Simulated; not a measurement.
**Relaxing an invented Zn3S5 structure**

Level of theory: DFT PBE, scalar-relativistic, plane waves, PAW. Cutoff 420 eV, Gaussian smearing, Γ-centred meshes. Cell and atoms relax first on a coarse mesh, the cell is then made exact in the group found at 0.06 to 0.08 Å, and last on a converged mesh; the steps can't lower the symmetry of their start. No spin polarisation.

This trial cell of Zn3S5 was written down by chemical analogy (P3m1, No. 156). Its size is a guess.

```
CELL_PARAMETERS angstrom
3.85000 0.00000 0.00000
-1.92500 3.33420 0.00000
0.00000 0.00000 13.65000
ATOMIC_POSITIONS crystal
Zn 0.00000 0.00000 0.00000
Zn 0.33333 0.66667 0.23100
Zn 0.66667 0.33333 0.61500
S 0.00000 0.00000 0.17200
S 0.66667 0.33333 0.78800
S 0.66667 0.33333 0.94100
S 0.33333 0.66667 0.40300
S 0.33333 0.66667 0.55700
```

Energies over the elements count from the elements' standard structures at the same level, with no fitted energy shifts.

Question: What does it relax into?

Answer: The symmetry stays P3m1 (No. 156). The volume per atom grows by 1.8 %, from 21.9 to 22.3 Å³. The shortest distance goes from 2.09 Å (S–S) to 2.05 Å (S–S). Conventional cell: a = 3.933 Å, c = 13.320 Å. Around Zn on its first site lie 4 S at 2.37–2.40 Å; Zn on its second site is surrounded by 4 S at 2.34–2.38 Å; around Zn on its third site lie 4 S at 2.32–2.38 Å; S on its first site is surrounded by 4 Zn at 2.37–2.38 Å; S on its second site is surrounded by 1 S at 2.07 Å and 1 Zn at 2.32 Å; 3 more sites not described.

```
Zn S
1.0
     3.93278    0.00000    0.00000
    -1.96639    3.40589    0.00000
     0.00000    0.00000   13.32022
Zn S
3 5
Direct
  0.00000 0.00000 0.99854
  0.33333 0.66667 0.22937
  0.66667 0.33333 0.61154
  0.00000 0.00000 0.17647
  0.66667 0.33333 0.78547
  0.66667 0.33333 0.94105
  0.33333 0.66667 0.40533
  0.33333 0.66667 0.55923
```

Question: How does it come out in energy, and is it a metal?

Answer: The energy over the elements is −0.14 eV/atom and the gap on the 12×12×4 mesh of the 8-atom cell is 0 eV (the bands overlap slightly).

The last run used Gaussian smearing of 0.10 eV. The zero gap may come from the functional, which often closes small gaps, or the cell may be a true semimetal. The reference form of S is held partly by dispersion forces, which this level lacks. A structure relaxed within its symmetry needn't be a true minimum. Another cell of the same search, in P1, lies 234 meV/atom lower, so this cell isn't the stable form at this level.

Cost: 3 of the runs behind this (PBE cell relaxation; inputs of 8 atoms) took 71 s to 5.3 min of wall time each, on 1 to 4 threads of Intel Xeon at 2.5 GHz (Skylake/Cascade Lake). Launch command of the longest: `dft run input.yaml --threads 1 --pin off --max-ram 2560MiB --backend cpu --events-out ev --progress --plain --runs-dir out`. The hosts were shared, so the times are rough. The program was a development build.
